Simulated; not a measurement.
input.yaml

```yaml
crystal:
  lattice:
    - [-3.1741171334, 3.1734410321, 1.2393556735]
    - [3.1734410321, -3.1741171334, 1.2393556735]
    - [1.7664036842, 1.7664036842, -1.2405939543]
  atoms:
    - { symbol: V, position: [1.80684e-05, 0.9999819316, 1.0] }
    - { symbol: V, position: [0.7499819316, 0.2500180684, 0.5] }
hamiltonian:
  xc: revpbe
  pseudopotentials:
    kind: paw
    paw:
      V: "pseudopotentials/V.paw"
basis:
  ecutwfc: 420
  fft_grid_basis: typed
kpoints:
  mp_grid: { grid: [24, 24, 21], shift: [0, 0, 0] }
magnetization:
  spin_polarized: false
scf:
  occupations: { method: fermi_dirac, width: 0.1 }
output:
  write_density: true
  write_potential: true
  elf: true
  volumetric_format: npy
```

Output

```
Engine: dft, x86_64-unknown-linux-gnu
Pseudopotentials: kind: paw
Pseudopotential: V, paw, valence charge 13, recommended cutoff 420 eV (normal) 
Functional definition: revPBE
  parameter kappa = 1.245
  parameter beta = 0.06672455060314922
  exchange = pbe_x(kappa = kappa, mu = beta*pi^2/3)
  correlation = pbe_c(beta = beta)
Crystal: 2 atoms, lattice volume = 27.787 Å³
Basis set: ecut = 420 eV, 551 PW (Γ)
Bands: 17, of which v1, the nominal top of the filled ones, is band 13 counted from 1 (12 counted from 0)
Symmetry: 4 space group operations
Space group: C2/c (ITA 15), of the structure as read, at distance tolerance 3.0e-5 Å
k-points: 3157 of 12096
Non-local potential: V, projectors of the file, l = 0: 3, l = 1: 2, l = 2: 3, l = 3: 1
PAW form: soft (Blöchl's): semilocal exchange-correlation on the pseudo side does not see the compensation charge
PAW frozen core: V, regenerated for the run's functional, and the local potential with it (the file was generated under x = pbe(κ = 0.804, μ = 0.2195149727645171), c = pbe(β = 0.06672455060314922))
PAW one-centre angular grid: V, 590 points (default); XC on 64 Gauss nodes
Initial density: superposition of atomic densities (neutral atoms: chi_scale 0, normalization atom), corrected by the library's trained network
Initial wavefunctions: pseudopotential atomic-orbital guess
Functional: x = revpbe(κ = 1.245, μ = 0.2195149727645171), c = pbe(β = 0.06672455060314922)
SCF iter   1: F=—  HF=-5830.960093 eV  |F-HF|=—  |Δ(HF+E_count)|=         —  Δρ=4.71e-3  dr2=2.83e-3  ethr=1.77e-3  ⟨swp⟩=3.8  Hψ=194651  notcnv=0
SCF iter   2: F=—  HF=-5830.960102 eV  |F-HF|=—  |Δ(HF+E_count)|=   9.61e-6  Δρ=2.50e-3  dr2=7.62e-4  ethr=1.09e-5  ⟨swp⟩=1.0  Hψ=78925  notcnv=0
SCF iter   3: F=—  HF=-5830.960207 eV  |F-HF|=—  |Δ(HF+E_count)|=   1.04e-4  Δρ=3.42e-4  dr2=1.69e-5  ethr=2.93e-6  ⟨swp⟩=2.3  Hψ=67810  notcnv=0
SCF iter   4: F=—  HF=-5830.960206 eV  |F-HF|=—  |Δ(HF+E_count)|=   7.94e-7  Δρ=1.17e-4  dr2=2.99e-6  ethr=6.51e-8  ⟨swp⟩=2.5  Hψ=99087  notcnv=0
SCF iter   5: F=—  HF=-5830.960205 eV  |F-HF|=—  |Δ(HF+E_count)|=   6.80e-7  Δρ=2.35e-5  dr2=1.29e-7  ethr=1.15e-8  ⟨swp⟩=2.3  Hψ=77289  notcnv=0
SCF iter   6: F=—  HF=-5830.960205 eV  |F-HF|=—  |Δ(HF+E_count)|=   8.43e-8  Δρ=1.45e-5  dr2=2.31e-7  ethr=3.85e-10  ⟨swp⟩=3.0  Hψ=157297  notcnv=0
SCF iter   7: F=-5830.960205 eV  HF=-5830.960205 eV  |F-HF|=5.26e-10  |Δ(HF+E_count)|=   5.98e-8  Δρ=1.61e-6  dr2=6.72e-10  ethr=3.85e-10  ⟨swp⟩=1.0  Hψ=142667  notcnv=0
SCF 1 converged in 7 iterations: F = -5830.960205 eV  dr2 = 6.72e-10
SCF converged after 7 iterations
Free energy (F): -5830.960205 eV
Harris-Foulkes:  -5830.960205 eV  (|F-HF|=5.26e-10)
Internal energy: -5830.866782 eV  (E = F + TS)
E sigma→0 (E₀):  -5830.913494 eV
Entropy (-TS):   -0.093423 eV (-46.711 meV/atom)
Fermi energy:    16.176682 eV
--- Per-component energies (eV) ---
  E_band       = -303.122107
  E_kinetic    = 671.769073
  E_local      = -1841.173010  (includes V_loc(G=0)·N_el)
  E_nonlocal   = -92.574030
  E_hartree    = 841.946048
  E_xc         = -260.819651
  E_vxc        = -330.206131  (∫ρ·V_xc dr)
  E_paw        = -2231.590147  (= ΣΔE_a)
  E_vpaw       = -394.830454  (= ΣTr[D̂ρ^β])
  E_aug_tail   = 0.000524  (compensation charges beyond the density's cutoff)
  E_ewald      = -2918.350923
  E_core_change = -0.074666  (= ΣΔE_core)
  E_smearing   = -0.093423  (= −TS)
  E_closure    = 0.000000  (closes the sum)
  Σ components = -5830.960205   (vs F -5830.960205, Δ=0.00e0)
--- Band table (eV; the first three rows and the last of 3157) ---
  k-point 0: bands = ["-47.8008", "-47.6499", "-21.9355", "-21.3161", "-21.1614", "-21.1450", "-20.9220", "-20.9197", "9.5126", "13.0092", "15.5654", "15.5816", "16.8112", "16.9074", "16.9151", "17.8626", "17.8627"]
  k-point 1: bands = ["-47.7983", "-47.6491", "-21.9299", "-21.3264", "-21.1737", "-21.1486", "-20.9230", "-20.9212", "9.5784", "13.0655", "15.5470", "15.5477", "16.6794", "16.8692", "16.9297", "17.8948", "17.8958"]
  k-point 2: bands = ["-47.7912", "-47.6468", "-21.9132", "-21.3565", "-21.2095", "-21.1592", "-20.9261", "-20.9255", "9.7731", "13.2300", "15.4483", "15.4935", "16.3671", "16.7365", "17.0026", "17.9905", "17.9929"]
  k-point 3156: bands = ["-47.6523", "-47.6523", "-21.8881", "-21.8881", "-21.3162", "-21.3161", "-20.9931", "-20.9931", "12.9364", "12.9365", "14.6093", "14.6095", "17.1796", "17.1798", "18.5334", "18.5339", "19.5053"]
```

Time and hardware: the run behind this (2 atoms in its input) took 55 s of wall time on 2 threads of Intel Xeon Platinum 8488C (Sapphire Rapids). The host was shared with other jobs. The program was a development build.
